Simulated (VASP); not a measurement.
# CaO in VASP: work function with r2SCAN

Aim: the work function of CaO with r2SCAN.

All numbers are computed with VASP 6.6.1; they aren't measurements. Logs are shortened: lines on timing, memory, paths and dates and some standing lists are left out, and cuts for length are marked.

## Step 1: Starting point

The cell holds a slab with vacuum, 8 atoms: a = 3.400 Å, b = 3.400 Å, c = 21.211 Å, α = 90.00°, β = 90.00°, γ = 90.00°.

The cell was built by a generator and needn't be a form met in nature.

## Step 2: Work function, r2SCAN

File INCAR:

```
ALGO = Normal
DIPOL = 0.5 0.5 0.500
EDIFF = 1E-6
ENCUT = 520
IDIPOL = 3
ISIF = 2
ISMEAR = 0
KPAR = 2
LASPH = T
LCHARG = T
LDIPOL = T
LMIXTAU = T
LREAL = F
LVACPOTAV = T
LVHAR = T
LWAVE = F
METAGGA = R2SCAN
NELM = 80
PREC = Accurate
SIGMA = 0.03
```

File KPOINTS:

```
k-points
0
Gamma
  8 8 1
```

File POSCAR:

```
CaO                                     
1.0
    3.3995006900      0.0000000000      0.0000000000
    0.0000000000      3.3995006900      0.0000000000
    0.0000000000      0.0000000000     21.2114300000
  Ca              O             
     4     4
Direct
     0.0000000000000000    0.0000000000000000    0.3310936033371829
     0.5000000000000000    0.5000000000000000    0.4432440606933994
     0.0000000000000000    0.0000000000000000    0.5567559393066005
     0.5000000000000000    0.5000000000000000    0.6689063966628170
     0.5000000000000000    0.5000000000000000    0.3321460398833613
     0.0000000000000000    0.0000000000000000    0.4426316939532191
     0.5000000000000000    0.5000000000000000    0.5573683060467809
     1.0000000000000000    0.0000000000000000    0.6678539601166386
```

Potentials or basis: VASP PAW PBE potentials, release 64 (Ca_sv, O).

On the command line:

```sh
> cat potpaw_PBE.64/Ca_sv/POTCAR potpaw_PBE.64/O/POTCAR > POTCAR
> mpirun -np 2 vasp_std > vasp.out
```

OUTCAR:

```text
EDIFF = 1E-6
   ENCUT = 520
   ISIF = 2
   ISMEAR = 0
   LASPH = T
   LREAL = F
   METAGGA = R2SCAN
   NELM = 80
   PREC = Accurate

 ion  position               nearest neighbor table
   1  0.000  0.000  0.331-   6 2.37   5 2.40   5 2.40   5 2.40   5 2.40
   2  0.500  0.500  0.443-   5 2.36   6 2.40   6 2.40   6 2.40   6 2.40   7 2.42
   3  0.000  0.000  0.557-   8 2.36   7 2.40   7 2.40   7 2.40   7 2.40   6 2.42
   4  0.500  0.500  0.669-   7 2.37   8 2.40   8 2.40   8 2.40   8 2.40
   5  0.500  0.500  0.332-   2 2.36   1 2.40   1 2.40   1 2.40   1 2.40
   6  0.000  0.000  0.443-   1 2.37   2 2.40   2 2.40   2 2.40   2 2.40   3 2.42
   7  0.500  0.500  0.557-   4 2.37   3 2.40   3 2.40   3 2.40   3 2.40   2 2.42
   8  0.000  0.000  0.668-   3 2.36   4 2.40   4 2.40   4 2.40   4 2.40

  LATTYP: Found a simple tetragonal cell.
 ALAT       =     3.3995006900
 C/A-ratio  =     6.2395722002

  Lattice vectors:

 A1 = (   3.3995006900,   0.0000000000,   0.0000000000)
 A2 = (   0.0000000000,   3.3995006900,   0.0000000000)
 A3 = (   0.0000000000,   0.0000000000,  21.2114300000)

Analysis of symmetry for initial positions (statically):
=====================================================================
 Subroutine PRICEL returns:
 Original cell was already a primitive cell.

 Routine SETGRP: Setting up the symmetry group for a
 simple tetragonal supercell.

 Subroutine GETGRP returns: Found 16 space group operations
 (whereof  8 operations were pure point group operations)
 out of a pool of 16 trial point group operations.

The static configuration has the point symmetry C_4v.
 The point group associated with its full space group is D_4h.

Analysis of symmetry for dynamics (positions and initial velocities):
=====================================================================
 Subroutine PRICEL returns:
 Original cell was already a primitive cell.

 Routine SETGRP: Setting up the symmetry group for a
 simple tetragonal supercell.

 Subroutine GETGRP returns: Found 16 space group operations
 (whereof  8 operations were pure point group operations)
 out of a pool of 16 trial point group operations.

The dynamic configuration has the point symmetry C_4v.
 The point group associated with its full space group is D_4h.

 Subroutine INISYM returns: Found 16 space group operations
 (whereof  8 operations are pure point group operations),
 and found     1 'primitive' translations

----------------------------------------------------------------------------------------

                                     Primitive cell

  volume of cell :     245.1321

  direct lattice vectors                    reciprocal lattice vectors
     3.399500690  0.000000000  0.000000000     0.294160846  0.000000000  0.000000000
     0.000000000  3.399500690  0.000000000     0.000000000  0.294160846  0.000000000
     0.000000000  0.000000000 21.211430000     0.000000000  0.000000000  0.047144393

  length of vectors
     3.399500690  3.399500690 21.211430000     0.294160846  0.294160846  0.047144393

  position of ions in fractional coordinates (direct lattice)
     0.000000000  0.000000000  0.331093603
     0.500000000  0.500000000  0.443244061
     0.000000000  0.000000000  0.556755939
     0.500000000  0.500000000  0.668906397
     0.500000000  0.500000000  0.332146040
     0.000000000  0.000000000  0.442631694
     0.500000000  0.500000000  0.557368306
     0.000000000  0.000000000  0.667853960

  ion indices of the primitive-cell ions
   primitive index   ion index
                 1           1
                 2           2
                 3           3
                 4           4
                 5           5
                 6           6
                 7           7
                 8           8

----------------------------------------------------------------------------------------

 KPOINTS: k-points

Automatic generation of k-mesh.
 Grid dimensions read from file:
 generate k-points for:    8    8    1

 Generating k-lattice:

  Cartesian coordinates                     Fractional coordinates (reciprocal lattice)
     0.036770106  0.000000000  0.000000000     0.125000000  0.000000000  0.000000000
     0.000000000  0.036770106  0.000000000     0.000000000  0.125000000  0.000000000
     0.000000000  0.000000000  0.047144393     0.000000000  0.000000000  1.000000000

  Length of vectors
     0.036770106  0.036770106  0.047144393

  Shift w.r.t. Gamma in fractional coordinates (k-lattice)
     0.000000000  0.000000000  0.000000000

 Subroutine IBZKPT returns following result:
 ===========================================

 Found     15 irreducible k-points:

 Following reciprocal coordinates:
            Coordinates               Weight
  0.000000  0.000000  0.000000      1.000000
  0.125000  0.000000  0.000000      4.000000
  0.250000  0.000000  0.000000      4.000000
  0.375000  0.000000  0.000000      4.000000
  0.500000  0.000000  0.000000      2.000000
  0.125000  0.125000  0.000000      4.000000
  0.250000  0.125000  0.000000      8.000000
  0.375000  0.125000  0.000000      8.000000
  0.500000  0.125000  0.000000      4.000000
  0.250000  0.250000  0.000000      4.000000
  0.375000  0.250000  0.000000      8.000000
  0.500000  0.250000  0.000000      4.000000
  0.375000  0.375000  0.000000      4.000000
  0.500000  0.375000  0.000000      4.000000
  0.500000  0.500000  0.000000      1.000000
   k-points           NKPTS =     15   k-points in BZ     NKDIM =     15   number of bands    NBANDS=     38
   number of dos      NEDOS =    301   number of ions     NIONS =      8
   total plane-waves  NPLWV = 125440
   dimension x,y,z NGX =    28 NGY =   28 NGZ =  160
   dimension x,y,z NGXF=    56 NGYF=   56 NGZF=  320
   ions per type =               4   4
   NGX,Y,Z   is equivalent  to a cutoff of  13.69, 13.69, 12.54 a.u.
   NGXF,Y,Z  is equivalent  to a cutoff of  27.39, 27.39, 25.08 a.u.
 SYSTEM =  unknown system
   PREC   = accura    normal or accurate (medium, high low for compatibility)
   ISTART =      0    job   : 0-new  1-cont  2-samecut
   ICHARG =      2    charge: 1-file 2-atom 10-const
   ISPIN  =      1    spin polarized calculation?
   LNONCOLLINEAR =      F non collinear calculations
   LSORBIT =      F    spin-orbit coupling
   LASPH  =      T    aspherical Exc in radial PAW
   ENCUT  =  520.0 eV  38.22 Ry    6.18 a.u.   6.32  6.32 39.44*2*pi/ulx,y,z
   NELM   =     80;   NELMIN=  2; NELMDL= -5     # of ELM steps
   EDIFF  = 0.1E-05   stopping-criterion for ELM
   LREAL  =      F    real-space projection
   EDIFFG = 0.1E-04   stopping-criterion for IOM
   NSW    =      0    number of steps for IOM
   IBRION =     -1    ionic relax: 0-MD 1-quasi-New 2-CG
   NFREE  =      0    steps in history (QN), initial steepest desc. (CG)
   ISIF   =      2    stress and relaxation
   ISYM   =      2    0-nonsym 1-usesym 2-fastsym
   POTIM  = 0.5000    time-step for ionic-motion
   TEBEG  =    0.0;   TEEND  =   0.0 temperature during run
   PSTRESS=    0.0 pullay stress
   NELECT =      64.0000    total number of electrons
   NUPDOWN=      -1.0000    fix difference up-down
   EMIN   =  10.00;   EMAX   =-10.00  energy-range for DOS
   EFERMI =   0.00;   METHOD = LEGACY
   ISMEAR =     0;   SIGMA  =   0.03  broadening in eV -4-tet -1-fermi 0-gaus
   EFERMI_NEDOS =   21; number of points for ismear=-14 and -15
   IALGO  =     38    algorithm
   IMIX   =      4    mixing-type and parameters
     AMIX     =   0.40;   BMIX     =  1.00
     AMIX_MAG =   1.60;   BMIX_MAG =  1.00
  volume/ion in A,a.u.               =      30.64       206.78
  Fermi-wavevector in a.u.,A,eV,Ry     =   1.046329  1.977274 14.895706  1.094803
  Thomas-Fermi vector in A             =   2.181162
   LORBIT       =      0    0 simple, 1 ext, 2 COOP (PROOUT), +10 PAW based schemes
   METAGGA = R2SCAN    functional components
   LHFCALC =     F    Hartree Fock is set to
   AEXX    =    0.0000 exact exchange contribution
   IVDW    =     0    specifies the selected vdW correction
   LEPSILON=     F    determine dielectric tensor
   LRPA    =     F    only Hartree local field effects (RPA)
 non-spin polarized calculation
 Gauss-broadening in eV      SIGMA  =   0.03
  energy-cutoff  :      520.00
  volume of cell :      245.13
 maximum number of plane-waves:      6660
 NGX is ok and might be reduce to    28
   NGX = 13   NGY = 13   NGZ = 79

 number of electron      63.9999987 magnetization

 dipolmoment           0.000000      0.000000     -0.000000 electrons x Angstroem

 Free energy of the ion-electron system (eV)
  ---------------------------------------------------
  ext. energy  EPLUGINS =         0.00000000
  ---------------------------------------------------
  free energy    TOTEN  =       -76.67879463 eV

  energy without entropy =      -76.67879463  energy(sigma->0) =      -76.67879463

 E-fermi :  -1.1094     XC(G=0):  -5.5587

 val. band max:       -1.3296064120   @ k =   0.0000   0.0000   0.0000
 cond. band min:       2.0469792574   @ k =   0.0000   0.0000   0.0000
 fundamental gap:      3.3765856694
 Fermi energy:        -1.1094149298

 k-point     1 :       0.0000    0.0000    0.0000
  band No.  band energies     occupation
      1     -40.8906      2.00000
      2     -40.8903      2.00000
      3     -40.4243      2.00000
      4     -40.3596      2.00000
      5     -21.3611      2.00000
      6     -21.3229      2.00000
[... 30 lines left out ...]
     37       3.4464      0.00000
     38       4.2702      0.00000

 k-point     2 :       0.1250    0.0000    0.0000
  band No.  band energies     occupation
      1     -40.8854      2.00000
      2     -40.8851      2.00000
      3     -40.4171      2.00000
      4     -40.3573      2.00000
      5     -21.3788      2.00000
      6     -21.3259      2.00000
[... 30 lines left out ...]
     37       3.8358      0.00000
     38       4.5893      0.00000
[... 490 lines left out ...]
     37       5.7098      0.00000
     38       5.7098      0.00000

 k-point    15 :       0.5000    0.5000    0.0000
  band No.  band energies     occupation
      1     -40.8257      2.00000
      2     -40.8257      2.00000
      3     -40.3284      2.00000
      4     -40.3284      2.00000
      5     -21.2332      2.00000
      6     -21.2332      2.00000
[... 30 lines left out ...]
     37       5.7626      0.00000
     38       5.7626      0.00000

------------------------ aborting loop because EDIFF is reached ----------------------------------------

  FORCE on cell =-STRESS in cart. coord.  units (eV):
  Direction    XX          YY          ZZ          XY          YZ          ZX
  --------------------------------------------------------------------------------------
  -------------------------------------------------------------------------------------
  Total       -2.8906383     -2.8906383     -0.1697297      0.0000000      0.0000000     -0.0000000
  in kB      -18.8931391    -18.8931391     -1.1093491      0.0000000      0.0000000     -0.0000000
  external PRESSURE =     -12.9652091 kB  Pullay stress =       0.0000000 kB

 VOLUME and BASIS-vectors are now :
 -----------------------------------------------------------------------------
  energy-cutoff  :      520.00
  volume of cell :      245.13
      direct lattice vectors                 reciprocal lattice vectors
     3.399500690  0.000000000  0.000000000     0.294160846  0.000000000  0.000000000
     0.000000000  3.399500690  0.000000000     0.000000000  0.294160846  0.000000000
     0.000000000  0.000000000 21.211430000     0.000000000  0.000000000  0.047144393

 POSITION                                       TOTAL-FORCE (eV/Angst)
 -----------------------------------------------------------------------------------
      0.00000      0.00000      7.02297         0.000000      0.000000      0.005825
      1.69975      1.69975      9.40184        -0.000000      0.000000     -0.004541
      0.00000      0.00000     11.80959         0.000000      0.000000      0.004541
      1.69975      1.69975     14.18846        -0.000000     -0.000000     -0.005825
      1.69975      1.69975      7.04529         0.000000      0.000000      0.000470
      0.00000      0.00000      9.38885         0.000000      0.000000      0.002962
      1.69975      1.69975     11.82258         0.000000     -0.000000     -0.002962
      0.00000      0.00000     14.16614         0.000000     -0.000000     -0.000470
 -----------------------------------------------------------------------------------
    total drift:                                0.000000      0.000000      0.000000

  FREE ENERGIE OF THE ION-ELECTRON SYSTEM (eV)
  ---------------------------------------------------
  free  energy   TOTEN  =       -76.6787946303 eV

  energy  without entropy=      -76.6787946303  energy(sigma->0) =      -76.67879463

 vacuum level on the upper side and lower side of the slab         2.882         2.882
```

Run time: 10 min. Hardware: 2 MPI ranks of Intel Xeon 6975P-C (Granite Rapids), shared host; peak memory 0.44 GiB.

Results:

```
Free energy                            : -76.6788 eV
Largest force                          : 0.006 eV/Å
Band gap on the k mesh                 : 3.38 eV, direct
Ionisation potential of the upper face : 4.21 eV
```

Forces on the atoms (eV/Å):
```
Ca   0.000  0.000  0.006
Ca   0.000  0.000 -0.005
Ca   0.000  0.000  0.005
Ca   0.000  0.000 -0.006
O    0.000  0.000  0.000
O    0.000  0.000  0.003
O    0.000  0.000 -0.003
O    0.000  0.000  0.000
```

Caveat: the PAW data sets were made with another functional, which shifts forces and pressure a little.
